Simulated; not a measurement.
Method: DFT PBE, scalar-relativistic, plane waves, PAW. All cells share a 420 eV cutoff and Γ-centred k meshes spaced about 0.3 Å⁻¹ or finer (0.25 for metals, 2π included). No spin polarisation.

These relaxed cells of ScAl₃N₄ both derive from the zinc-blende structure, more or less distorted, and differ in how Sc and Al are arranged on its sites.

Cell 1.

```xyz
8
Lattice="-2.2700 2.2700 4.4967 2.2700 -2.2700 4.4967 2.2700 2.2700 -4.4967" Properties=species:S:1:pos:R:3 pbc="T T T"
Sc    0.0000    0.0000    4.4967
Al    2.2700    0.0000    2.2484
Al    0.0000    2.2700    2.2484
Al    0.0000    0.0000    0.0000
N     1.2088   -1.2088    5.6808
N     1.0612    1.0612   -1.1841
N     1.2088    1.2088    3.3127
N    -1.2088    1.2088    5.6808
```

Cell 2.

```xyz
8
Lattice="4.5289 0.0000 0.0000 0.0000 4.5289 0.0000 0.0000 0.0000 4.5289" Properties=species:S:1:pos:R:3 pbc="T T T"
Sc    0.0000    0.0000    0.0000
Al    2.2645    0.0000    2.2645
Al    0.0000    2.2645    2.2645
Al    2.2645    2.2645    0.0000
N     3.3391    1.1898    3.3391
N     1.1898    3.3391    3.3391
N     1.1898    1.1898    1.1898
N     3.3391    3.3391    1.1898
```

Question: Which of the two orders is favoured, and by what margin per atom?

Answer: Cell 1 (I-42m) is lower; cell 2 (P-43m) lies 18 meV/atom higher. Cell 1, 11.6 Å³/atom, gap 2.90 eV on its mesh: around Sc lie 4 N at 2.08 Å and 12 Al at 3.20–3.21 Å; Al on a site of symmetry -4 is surrounded by 4 N at 1.93 Å, 4 Sc at 3.20 Å and 8 Al at 3.20–3.21 Å; Al on a site of symmetry -42m is surrounded by 4 N at 1.91 Å; N is surrounded by 3 Al at 1.91–1.93 Å and 1 Sc at 2.08 Å. Cell 2, 11.6 Å³/atom, gap 3.26 eV on its mesh: around Sc lie 4 N at 2.06 Å; around Al lie 4 N at 1.93 Å; around N lie 3 Al at 1.93 Å and 1 Sc at 2.06 Å. Another cell of the search lies lower still, by 54 meV/atom.

Kohn–Sham gaps at this level usually fall short of measured ones. Cells relaxed within their symmetry can be saddle points. Other orderings may lie lower.

Run times: 3 of the runs behind this (PBE cell relaxation; inputs of 8 to 16 atoms) took 11 to 71 s of wall time each, on one thread of Intel Xeon 6975P-C (Granite Rapids). Launch command: `dft run input.yaml --threads 1 --pin off --max-ram 2560MiB --backend cpu --events-out ev --progress --plain --runs-dir out`. The hosts were shared with other jobs. The program was a development build.
